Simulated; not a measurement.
Level of theory: DFT, PBEsol, scalar-relativistic, no spin polarisation; plane waves to 600 eV with PAW datasets, Γ-centred 8×8×6 mesh, 0.05 eV Gaussian smearing; PAW files: the program's generated set soft_2.

A compound XN has these computed properties.

```yaml
Space_group: P4_2/mmc (No. 131)
Conventional_cell: a = 3.817 Å, b = 3.817 Å, c = 6.628 Å, α = 90.00°, β = 90.00°, γ = 90.00°
Volume: 24.14 Å³/atom
Band_gap: zero (metallic)
Density_of_states_at_the_Fermi_level: 0.85 states/(eV·atom)
f_electrons_orthogonalised_atomic_orbitals: X 0.57
Formation_energy_from_the_elements_0_K_uncorrected: -0.59 eV/atom
Bulk_modulus_Birch–Murnaghan: 73 GPa
```

Sites: X on 2c, N on 2e.

Which element is X?
A. Pa
B. Ra
C. Ac
D. Fr

C. X is Ac, so the compound is AcN.

The start was a prototype's sites filled with these elements, not a measured cell.

No spin–orbit coupling, a notable omission for heavy elements.

Wall-clock times with 4 atoms in the input, where recorded: PBEsol fixed-volume relaxation (4 runs), 19 to 21 s each; PBEsol single point, 23 s. They ran on 4 threads (processor not recorded). The times give a sense of scale, and aren't a controlled comparison. The program was a development build.
